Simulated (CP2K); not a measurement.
# TePt (P1) in CP2K: a series of runs

One crystal, TePt, is run at these levels: PBE; tasks: single point.

Program: CP2K 2026.2. These are calculated values, not measurements. Logs are shortened: lines on timing, memory, paths and dates and some standing lists are left out, and cuts for length are marked.

### Step 1. The cell of the first run

The typed cell holds 2 atoms: a = 3.955 Å, b = 3.955 Å, c = 3.860 Å, α = 90.00°, β = 90.00°, γ = 120.00°.

The cell comes from a database or a generator and needn't be the stable form of this composition.

### Step 2. Single point, PBE (atoms moved at random, drawn with an rms of 0.05 Å)

Contents of tept_scf.inp:

```
&GLOBAL
  PROJECT tept_scf
  RUN_TYPE ENERGY_FORCE
  PRINT_LEVEL LOW
&END GLOBAL
&FORCE_EVAL
  METHOD QS
  STRESS_TENSOR ANALYTICAL
  &DFT
    BASIS_SET_FILE_NAME BASIS_MOLOPT_UZH
    POTENTIAL_FILE_NAME POTENTIAL_UZH
    &MGRID
      CUTOFF 450
      REL_CUTOFF 60
      NGRIDS 4
    &END MGRID
    &QS
      METHOD GPW
      EPS_DEFAULT 1.0E-10
    &END QS
    &KPOINTS
      SCHEME MONKHORST-PACK 8 8 7
      GAMMA_CENTERED T
      SYMMETRY T
      SYMMETRY_BACKEND SPGLIB
    &END KPOINTS
    &SCF
      SCF_GUESS ATOMIC
      EPS_SCF 1.0E-6
      MAX_SCF 100
      ADDED_MOS 13
      CHOLESKY OFF
      EPS_EIGVAL 1.0E-7
      &DIAGONALIZATION ON
        ALGORITHM STANDARD
      &END DIAGONALIZATION
      &MIXING ON
        METHOD BROYDEN_MIXING
        ALPHA 0.4
        BETA 1.5
        NBUFFER 8
      &END MIXING
      &SMEAR ON
        METHOD FERMI_DIRAC
        ELECTRONIC_TEMPERATURE [K] 580.226
      &END SMEAR
    &END SCF
    &XC
      &XC_FUNCTIONAL PBE
      &END XC_FUNCTIONAL
    &END XC
    &PRINT
      &KPOINTS ON
      &END KPOINTS
      &MULLIKEN ON
      &END MULLIKEN
      &MO ON
        ENERGIES T
        OCCUPATION_NUMBERS T
        &EACH
          QS_SCF 0
        &END EACH
        ADD_LAST NUMERIC
      &END MO
      &LOWDIN ON
      &END LOWDIN
      &HIRSHFELD ON
        SHAPE_FUNCTION DENSITY
      &END HIRSHFELD
    &END PRINT
  &END DFT
  &SUBSYS
    &CELL
      ABC 3.9548758500 3.9548758569 3.8597628900
      ALPHA_BETA_GAMMA 90.0000000000 90.0000000000 120.0000000259
      PERIODIC XYZ
    &END CELL
    &COORD
      SCALED
      Pt  0.0001720000 -0.0064910000 -0.0005140000
      Te  0.6710700000 0.3301080000 0.4938910000
    &END COORD
    &KIND Pt
      BASIS_SET TZVP-MOLOPT-PBE-GTH-q18
      POTENTIAL GTH-PBE-q18
    &END KIND
    &KIND Te
      BASIS_SET TZVP-MOLOPT-PBE-GTH-q6
      POTENTIAL GTH-PBE-q6
    &END KIND
    &PRINT
      &ATOMIC_COORDINATES ON
      &END ATOMIC_COORDINATES
      &CELL ON
      &END CELL
      &SYMMETRY ON
      &END SYMMETRY
    &END PRINT
  &END SUBSYS
  &PRINT
    &FORCES ON
    &END FORCES
    &STRESS_TENSOR ON
    &END STRESS_TENSOR
  &END PRINT
&END FORCE_EVAL
```

Potentials or basis: POTENTIAL_UZH Pt GTH-PBE-q18, Te GTH-PBE-q6; TZVP-MOLOPT-PBE-GTH basis.

The run is started by

```console
$ OMP_NUM_THREADS=1 cp2k.psmp -i tept_scf.inp -o tept_scf.out
```

tept_scf.out:

```text

 CP2K| version string:                                       CP2K version 2026.2
 CP2K| Input file name                                              tept_scf.inp

 GLOBAL| Force Environment number                                              1
 GLOBAL| Basis set file name                                    BASIS_MOLOPT_UZH
 GLOBAL| Potential file name                                       POTENTIAL_UZH
 GLOBAL| MM Potential file name                                     MM_POTENTIAL
 GLOBAL| Coordinate file name                                      __STD_INPUT__
 GLOBAL| Method name                                                        CP2K
 GLOBAL| Project name                                                   tept_scf
 GLOBAL| Run type                                                   ENERGY_FORCE
 GLOBAL| FFT library                                                       FFTW3
[... 8 lines left out ...]
 GLOBAL| CPU model name                                                  UNKNOWN

 CELL| Volume [angstrom^3]:                                            52.282575
 CELL| Vector a [angstrom]:       3.955     0.000     0.000   |a| =     3.954876
 CELL| Vector b [angstrom]:      -1.977     3.425     0.000   |b| =     3.954876
 CELL| Vector c [angstrom]:       0.000     0.000     3.860   |c| =     3.859763
 CELL| Angle (b,c), alpha [degree]:                                    90.000000
 CELL| Angle (a,c), beta  [degree]:                                    90.000000
 CELL| Angle (a,b), gamma [degree]:                                   120.000000
 CELL| Numerically orthorhombic:                                              NO
 CELL| Periodicity                                                           XYZ

 CELL_REF| Volume [angstrom^3]:                                        52.282575
 CELL_REF| Vector a [angstrom     3.955     0.000     0.000   |a| =     3.954876
 CELL_REF| Vector b [angstrom    -1.977     3.425     0.000   |b| =     3.954876
 CELL_REF| Vector c [angstrom     0.000     0.000     3.860   |c| =     3.859763
 CELL_REF| Angle (b,c), alpha [degree]:                                90.000000
 CELL_REF| Angle (a,c), beta  [degree]:                                90.000000
 CELL_REF| Angle (a,b), gamma [degree]:                               120.000000
 CELL_REF| Numerically orthorhombic:                                          NO
 CELL_REF| Periodicity                                                       XYZ
[... 10 lines left out ...]

  Total number of            - Atomic kinds:                                   2
                             - Atoms:                                          2
                             - Shell sets:                                     2
                             - Shells:                                        18
                             - Primitive Cartesian functions:                 10
                             - Cartesian basis functions:                     59
                             - Spherical basis functions:                     52

  Maximum angular momentum of- Orbital basis functions:                        3
                             - Local part of the GTH pseudopotential:          2
                             - Non-local part of the GTH pseudopotential:      5

 MODULE QUICKSTEP: ATOMIC COORDINATES IN ANGSTROM

[... 122 lines left out ...]
  Core density on regular grids:               23.9999999973       -0.0000000027
  Total charge density on r-space grids:       -0.0000000039
  Total charge density g-space grids:          -0.0000000039

  Overlap energy of the core charge distribution:               0.00000000001482
  Self energy of the core charge distribution:               -200.37192852168147
  Core Hamiltonian energy:                                     44.09982038779906
  Hartree energy:                                              41.39243009828672
  Exchange-correlation energy:                                -13.46840304176717
  Electronic entropic energy:                                  -0.00047014614175
  Fermi energy:                                                 0.26520012823093

  Total energy:                                              -128.34855122360000
  Total energy (extrapolated to T->0):                       -128.34831615052912

 MO| EIGENVALUES AND OCCUPATION NUMBERS FOR K POINT 1
 MO|
 MO|  Index      Eigenvalue [a.u.]        Eigenvalue [eV]             Occupation
 MO|      1              -3.312429             -90.135782               2.000000
 MO|      2              -1.651921             -44.951053               2.000000
 MO|      3              -1.647453             -44.829466               2.000000
 MO|      4              -1.646954             -44.815890               2.000000
 MO|      5              -0.138314              -3.763717               2.000000
 MO|      6               0.088172               2.399273               2.000000
[... 420 lines left out ...]
 MO|     24               1.043657              28.399338               0.000000
 MO|     25               1.077771              29.327634               0.000000
 MO| Sum:                                                              25.729170
 MO| E(Fermi):            0.265200 a.u.          7.216462 eV

 [... the levels of further k-points ...]

 !-----------------------------------------------------------------------------!
                     Mulliken Population Analysis

 #  Atom  Element  Kind  Atomic population                           Net charge
       1     Pt       1         18.284148                             -0.284148
       2     Te       2          5.715852                              0.284148
 # Total charge                             24.000000                  0.000000

 !-----------------------------------------------------------------------------!

 !-----------------------------------------------------------------------------!
                           Hirshfeld Charges

  #Atom  Element  Kind  Ref Charge     Population                    Net charge
      1       Pt     1      18.000         18.048                        -0.048
      2       Te     2       6.000          5.952                         0.048

  Total Charge                                                            0.000
 !-----------------------------------------------------------------------------!

 LOWDIN POPULATION ANALYSIS

 #  Atom  Element  Kind  Atomic population                           Net charge
       1     Pt       1         19.919808                             -1.919808
       2     Te       2          4.080192                              1.919808
 # Total charge                             24.000000                  0.000000

 ENERGY| Total FORCE_EVAL ( QS ) energy [hartree]           -128.348551518957152

 FORCES| Atomic forces [hartree/bohr]
 FORCES|   Atom     x               y               z               |f|
 FORCES|      1 -2.15334252E-04 -2.25397173E-04  6.02200225E-04   6.78098692E-04
 FORCES|      2  2.12760523E-04  2.29651216E-04 -5.99077396E-04   6.75944115E-04
 FORCES| Sum    -2.57372979E-06  4.25404323E-06  3.12282902E-06
 FORCES| Total atomic force                                       5.87137377E-06

 STRESS| Analytical stress tensor [bar]
 STRESS|                        x                   y                   z
 STRESS|      x       -8.81916498335E+04   7.75676944222E+02  -7.20836935860E+01
 STRESS|      y        7.75676944222E+02  -8.98192551630E+04  -8.22379816006E+01
 STRESS|      z       -7.20836935860E+01  -8.22379816006E+01  -1.36428997946E+05
 STRESS| 1/3 Trace                                            -1.04813300981E+05
 STRESS| Determinant                                          -1.08061299551E+15

 STRESS| Eigenvectors and eigenvalues of the analytical stress tensor [bar]
 STRESS|                        1                   2                   3
 STRESS| Eigenvalues  -1.36429246740E+05  -9.01296545280E+04  -8.78810016747E+04
 STRESS|      x           0.001466363396     -0.371620961695      0.928383385573
 STRESS|      y           0.001739977667      0.928383926504      0.371618429962
 STRESS|      z           0.999997411125     -0.001070438695     -0.002007960381
```

Run time: 33 s. Hardware: 1 thread of Arm Neoverse V2, shared host; peak memory 0.33 GiB.

What came out:

```yaml
Free_energy: -3492.5417 eV
Pressure: -10.5 GPa
Largest_force: 0.035 eV/Å
Band_gap_on_the_k_mesh: none (metal or under the smearing width)
Mulliken_charges: Pt -0.28; Te +0.28 e
Hirshfeld_charges: Pt -0.05; Te +0.05 e
```

Forces in eV/Å, atoms in the order of the input:
```
Pt  -0.011 -0.012  0.031
Te   0.011  0.012 -0.031
```

Stress tensor (GPa, compression positive):
```
 -8.82   0.08  -0.01
  0.08  -8.98  -0.01
 -0.01  -0.01 -13.64
```

Caveat: Mulliken charges move with the basis; the basis of atomic orbitals isn't converged, which shifts pressures, moduli and gaps. The run has no spin-orbit coupling, so splittings on Pt, Te are missing.

(Part 1 of 2 ends here.)
